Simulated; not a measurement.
Level of theory: DFT PBE, scalar-relativistic, plane waves, PAW. All cells share a 420 eV cutoff and Γ-centred k meshes spaced at most about 0.3 Å⁻¹ (2π included). No spin polarisation in the final relaxations.

These are static total energies at zero pressure.

Two relaxed structures of BeH₂:

1.

Space group Pccn (No. 56). a = 4.046 Å, b = 6.978 Å, c = 7.391 Å, α = 90.00°, β = 90.00°, γ = 90.00°
```
atom  site  symmetry       x       y       z
  Be    8e         1  0.1397  0.5605  0.1666
   H    4d       ..2  0.2500  0.7500  0.1315
   H    4b        -1  0.0000  0.5000  0.0000
   H    8e         1  0.9051  0.5722  0.3099
```

2.

Space group P6_5 (No. 170). a = 6.750 Å, b = 6.750 Å, c = 4.156 Å, α = 90.00°, β = 90.00°, γ = 120.00°
```
atom  site  symmetry       x       y       z
  Be    6a         1  0.6115  0.0060  0.9937
   H    6a         1  0.4823  0.0784  0.8044
   H    6a         1  0.8392  0.1936  0.0015
```

Task: Which is lower in energy, and by how much?

Result: Cell 2 is lower, by 5 meV/atom. Cell 1 has space group Pccn (No. 56), 8.7 Å³/atom and a gap of 5.63 eV on its mesh; cell 2 has space group P6_5 (No. 170), 9.1 Å³/atom and a gap of 6.06 eV. The lower one is the more open, so pressure narrows the difference. In cell 1, around Be lie 4 H at 1.42–1.43 Å; H on a site of symmetry 2 is surrounded by 2 Be at 1.42 Å; H on a site of symmetry -1 is surrounded by 2 Be at 1.42 Å; 1 more site not described. In cell 2, Be has 4 H at 1.42–1.43 Å; H on its first site has 2 Be at 1.43 Å; around H on its second site lie 2 Be at 1.42 Å. Both come from invented guesses. A third cell relaxed alike, in Cc, lies 36 meV/atom below the lower of the two. The part of the Crystallography Open Database at hand lists BeH2 in space group No. 72, which no cell shown has.

Kohn–Sham gaps at this level usually fall short of measured ones. With hydrogen, zero-point motion can shift such differences by 10 meV/atom or more. Cells relaxed within their symmetry can be saddle points.

Timing: 3 of the runs behind this (PBE cell relaxation; inputs of 18 to 24 atoms) took 60 to 65 s of wall time each, on one thread of Arm Neoverse V1 or Arm Neoverse V2. Launch command: `dft run input.yaml --threads 1 --pin off --max-ram 2560MiB --backend cpu --events-out ev --progress --plain --runs-dir out`. The hosts were shared, and the program was a development build.
